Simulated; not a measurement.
# Relaxing ScAs in the rocksalt type

First guess:

```xyz
2
Lattice="0.0000 2.7267 2.7267 2.7267 0.0000 2.7267 2.7267 2.7267 0.0000" Properties=species:S:1:pos:R:3 pbc="T T T"
Sc    0.0000    0.0000    0.0000
As    2.7267    2.7267    2.7267
```

Level of theory: DFT, PBE, PAW with the program's default frozen-core files, scalar-relativistic.

Cell and atoms relax within the symmetry of the start on a 13×13×13 k mesh with 0.03 eV Fermi–Dirac smearing.

The start is built from a prototype, known or not as a phase of this compound; the cutoff is 420 eV.

Question: What is the pressure of the first guess?

Answer: 1.46 GPa.

Question: What does it relax to?

Answer: a = 5.484 Å, b = 5.484 Å, c = 5.484 Å, α = 90.00°, β = 90.00°, γ = 90.00° (conventional cell), 20.62 Å³ per atom:
```
CELL_PARAMETERS angstrom
0.00000 2.74205 2.74205
2.74205 0.00000 2.74205
2.74205 2.74205 0.00000
ATOMIC_POSITIONS crystal
Sc 0.00000 0.00000 0.00000
As 0.50000 0.50000 0.50000
```

Question: How much energy does the relaxation release?

Answer: 2 meV/atom.

Run time: the run behind this (2 atoms in its input) took 11 s of wall time on one thread of Arm Neoverse V2. Launch command: `dft run input.yaml --threads 1 --pin off --max-ram 2048MiB --backend cpu --events-out ev --progress --plain --runs-dir out`. The host was shared, and the program was a development build.
